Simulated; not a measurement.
Is this CdH2O2 structure stable?

The structure comes from a generated guess, relaxed at this level; another structure or a mixture of phases may lie lower.

Theory: DFT PBE, scalar-relativistic, plane waves, PAW. The final run on the 5-atom cell used 420 eV, a Γ-centred 12×12×1 mesh, 0.02 eV smearing and no spin polarisation.

Only a and b repeat, and vacuum parts the sheet from its images along c.

```
CELL_PARAMETERS angstrom
3.57717 0.00000 0.00000
-1.78859 3.09792 0.00000
0.00000 0.00000 32.13952
ATOMIC_POSITIONS crystal
Cd 0.00000 0.00000 0.29559
H 0.66667 0.33333 0.23146
H 0.33333 0.66667 0.35971
O 0.33333 0.66667 0.32959
O 0.66667 0.33333 0.26158
```

Formation energies are uncorrected and refer to the elements' standard structures at the same level (H₂, O₂ as molecules).

Problem. These tests were run: energy against the elements; phonons at Γ. What do they show?

Solution.

```json
{"test": "energy against the elements", "result": "−1.008 eV/atom"}
{"test": "phonons at Γ", "result": "lowest optical mode 203 cm⁻¹"}
```

It fails none of these tests. Other phases of the system weren't compared here, so this isn't yet thermodynamic stability. Phonons away from Γ weren't computed.

With hydrogen, zero-point motion can shift formation energies by some tens of meV/atom. The run for the phonons used a 12×12×1 k mesh.

Wall time of the runs, where recorded: PBE single point (5 atoms), 4.7 s; PBE cell relaxation (2 runs, 5 atoms), 18 to 88 s each; PBE phonon run, 6.2 min. They ran on one thread of Arm Neoverse V1. The times give a sense of scale, and aren't a controlled comparison. The hosts were shared, and the program was a development build.
